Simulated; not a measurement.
K2Te (antifluorite), relaxed with r2SCAN: 3 runs, each a calculation of independent-particle optics. It is cubic, Fm-3m (No. 225); a = 8.182 Å in the conventional setting, 45.64 Å³ an atom. Around Te lie 8 K at 3.54 Å; around K lie 4 Te at 3.54 Å. No spin polarisation and no zero-point or thermal motion.

```xyz
3
Lattice="0.0000 4.0909 4.0909 4.0909 0.0000 4.0909 4.0909 4.0909 0.0000" Properties=species:S:1:pos:R:3 pbc="T T T"
Te    0.0000    0.0000    0.0000
K     2.0454    2.0454    2.0454
K     6.1363    6.1363    6.1363
```

On meshes this coarse, single peaks can be features of the mesh. No local fields, no excitons; the zone sum runs over the cells of the mesh, and ε∞ includes the bands left out of the spectrum. Up to four peaks are listed, those above 15 % of the tallest and inside the complete range; the four can differ from row to row.

```json
{"functional": "PBE", "k mesh": "4×4×4", "broadening (eV)": "0.1", "scissors (eV)": "0.00", "range (eV)": "0–14", "direct gap on the mesh before scissors (eV)": "2.23", "ε∞ xx": "4.02", "ε∞ yy": "4.02", "ε∞ zz": "4.02", "complete up to (eV)": "14.0", "tallest peaks of mean ε₂ (eV)": "3.60 4.00 4.65 5.15"}
{"functional": "r2SCAN", "k mesh": "4×4×4", "broadening (eV)": "0.1", "scissors (eV)": "0.00", "range (eV)": "0–14", "direct gap on the mesh before scissors (eV)": "2.64", "ε∞ xx": "3.63", "ε∞ yy": "3.63", "ε∞ zz": "3.63", "complete up to (eV)": "14.0", "tallest peaks of mean ε₂ (eV)": "3.85 4.20 5.15 5.55"}
{"functional": "PBE", "k mesh": "4×4×4", "broadening (eV)": "0.1", "scissors (eV)": "0.75 (to HSE06)", "range (eV)": "0–14", "direct gap on the mesh before scissors (eV)": "2.23", "ε∞ xx": "3.63", "ε∞ yy": "3.63", "ε∞ zz": "3.63", "complete up to (eV)": "14.0", "tallest peaks of mean ε₂ (eV)": "4.35 4.75 5.35 5.90"}
```

The fundamental gap is indirect (2.18 eV with PBE on 4×4×4); the table holds the direct one. The two differ by only 0.05 eV.

Spin-orbit coupling is left out, which matters wherever the heavy atoms make up the band edges.

Cost: 3 timed runs behind this (inputs of 3 atoms) took 7.9 to 19 s of wall time each, on 4 threads of Intel Xeon Platinum 8375C (Ice Lake). Launch command: `dft run input.yaml --threads 4 --pin off --max-ram 3686MiB --backend cpu --events-out ev --progress --plain --runs-dir out`. The hosts were shared, so the times are rough. The program was a development build.
